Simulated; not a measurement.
# PaPdSi (BaPtSb-type structure)

The computed numbers are results of PBEsol, scalar-relativistic (collinear spin) in a plane-wave PAW code at 420 eV, Γ-centred 8×8×8 mesh, 0.05 eV Gaussian smearing; PAW files: the program's generated set soft_2.

```xyz
3
Lattice="4.2105 0.0000 0.0000 -2.1053 3.6464 0.0000 0.0000 0.0000 3.6793" Properties=species:S:1:pos:R:3 pbc="T T T"
Pa    0.0000    0.0000    0.0000
Pd    2.1053    1.2155    1.8396
Si    0.0000    2.4310    1.8396
```

The structure was built from a prototype; whether the compound forms in it isn't claimed.

Magnetic state: non-magnetic, site spin moments none.

The cell has space group P-6m2 (read at 0.01 Å). In it the stress is 0.04, 0.04, -0.04, 0.00, 0.00, 0.00 GPa, so the shape isn't fully relaxed, and the largest force component 0.000 eV/Å. Each change below starts from this cell, without further relaxation. Stress is in GPa, positive in compression, in the order xx, yy, zz, yz, xz, xy; energies are counted from the cell above and are free energies with the smearing's entropy, which match forces and stress in a metal.

Question: What happens when atom 1 (Pa) is moved by 0.20 Å along y?

Answer: The energy changes by 131.9 meV per cell, and the force on it along the shift is -1.378 eV/Å (−F/u = 6.89 eV/Å²). Stress: -0.75, 3.33, 2.05, 0.00, 0.00, 0.00.
```tsv
atom	Fx (eV/Å)	Fy	Fz
Pa1	0.000	-1.378	0.000
Pd2	0.000	0.508	0.000
Si3	0.000	0.870	0.000
```
In a harmonic crystal the energy would rise by −½F·u = ½ × 6.89 × 0.20² eV = 137.8 meV, close to the run's value; the rest is anharmonic or numerical.

Question: A single strain component, atoms carried along, gave the stress -2.12, -5.35, -2.19, 0.00, 0.00, 0.00. Which component, and about how large?

Answer: An engineering strain of 2 % in yy; the energy changes by 19.2 meV per cell.

For elements this heavy, spin–orbit coupling would shift levels and gaps; it isn't included here. The run wasn't fully tested for a lower electronic state. The starting moments died out; a magnetic state reached from other starts isn't excluded.

Cost: 3 timed runs behind this (inputs of 3 atoms) took 11 to 33 s of wall time each, on 4 threads of Arm Neoverse V1 (where recorded). Launch command of the longest: `dft run input.yaml --threads 4 --pin off --max-ram 4096MiB --backend cpu --events-out ev --progress --plain --runs-dir out`. Some hosts were shared, and the program was a development build.
